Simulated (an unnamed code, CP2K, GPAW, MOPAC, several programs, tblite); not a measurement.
## Many methods on one cell: BaCaS₂ (ordering on rocksalt)

BaCaS₂ as one 4-atom ordering (P4/mmm) on the rocksalt lattice, relaxed with r2SCAN in the unnamed code, was computed with several methods. The symmetry is P4/mmm (No. 123, tetragonal); conventional cell a = 4.334 Å, c = 6.119 Å, 28.73 Å³ an atom. Around Ca lie 6 S at 3.06 Å; around S lie 2 Ca at 3.06 Å and 4 Ba at 3.06 Å; around Ba lie 6 S at 3.06 Å; around S lie 2 Ba at 3.06 Å and 4 Ca at 3.06 Å. The calculation is spin-unpolarised, and the structure need not be a phase that has been made.

```cif
data_structure
_symmetry_space_group_name_H-M 'P4/mmm'
_symmetry_Int_Tables_number 123
_cell_length_a 4.3338
_cell_length_b 4.3338
_cell_length_c 6.1186
_cell_angle_alpha 90.000
_cell_angle_beta 90.000
_cell_angle_gamma 90.000
_cell_volume 114.92
loop_
_atom_site_label
_atom_site_type_symbol
_atom_site_symmetry_multiplicity
_atom_site_Wyckoff_symbol
_atom_site_fract_x
_atom_site_fract_y
_atom_site_fract_z
_atom_site_occupancy
Ca1 Ca 1 a 0.00000 0.00000 0.00000 1
S1 S 1 b 0.00000 0.00000 0.50000 1
Ba1 Ba 1 d 0.50000 0.50000 0.50000 1
S2 S 1 c 0.50000 0.50000 0.00000 1
```

Gaps and times are for a single point on this cell; volume and bulk modulus come from each method's own relaxation or energy curve at fixed shape, which is too stiff where a cell has free coordinates or axes. Times are rough, from shared hosts (Arm Neoverse V2), and each method has its own mesh and cell size. A dagger marks a closed or tiny gap in a crystal that DFT finds insulating: a failure of the method or a wrong SCF state. A double dagger marks a value from a curve with shape and coordinates held. PM6 (MOPAC), PM7 (MOPAC), GFN2-xTB (tblite) treat a cluster of cells at its zone centre, which samples few k points: where these miss a band edge, the gap comes out too large for that reason alone. Gaps from k meshes are read at a limited set of points (mesh, symmetry points, PBE's band edges), so each method's own least gap may be somewhat smaller. xTB and the PM methods were fitted mostly to molecules, and can miss a solid's gap by electronvolts. Minimal bases can be far off for gaps. d marks a direct gap, i an indirect one (no mark: not told apart), a dash a value that wasn't computed or didn't pass its checks.

```
                              method              kind  gap (eV)  own volume (Å³/atom)  bulk modulus (GPa)  atoms computed  processor time
light PBE (260 eV and a coarse mesh)  light plane-wave    2.17 d                     –                   –               4           1.1 s
                         PM7 (MOPAC)    semi-empirical      1.49                     –                   –              32               –
                   GFN2-xTB (tblite)     tight binding     0.00†                     –                   –              32               –
                                 PBE         semilocal    2.22 d                 28.84                 47‡               4           4.9 s
                      PBE/SZV (CP2K)       small basis     0.00†                     –                   –               4               –
                              r2SCAN         semilocal    2.60 d                 28.73                 50‡               4            12 s
                         PM6 (MOPAC)    semi-empirical      2.79                     –                   –              32               –
                     PBE/DZVP (CP2K)       small basis    2.37 i                29.46‡                 47‡               4               –
              PBE/single zeta (GPAW)       small basis    2.31 d                     –                   –               4               –
```

Against r2SCAN (2.60 eV) and with closed or daggered gaps left aside, the nearest gap at the points sampled is that of PM6 (MOPAC) (+0.19 eV) and the farthest that of PM7 (MOPAC) (-1.11 eV). r2SCAN is only a yardstick of convenience: semilocal gaps usually lie below measured ones, which GLLB-SC and hybrids aim to mend.

Volumes against r2SCAN's: PBE +0.4 %.

Runs without a result: GFN1-xTB (tblite) (single point), GLLB-SC (GPAW) (single point).

The runs are scalar-relativistic, without spin-orbit coupling.
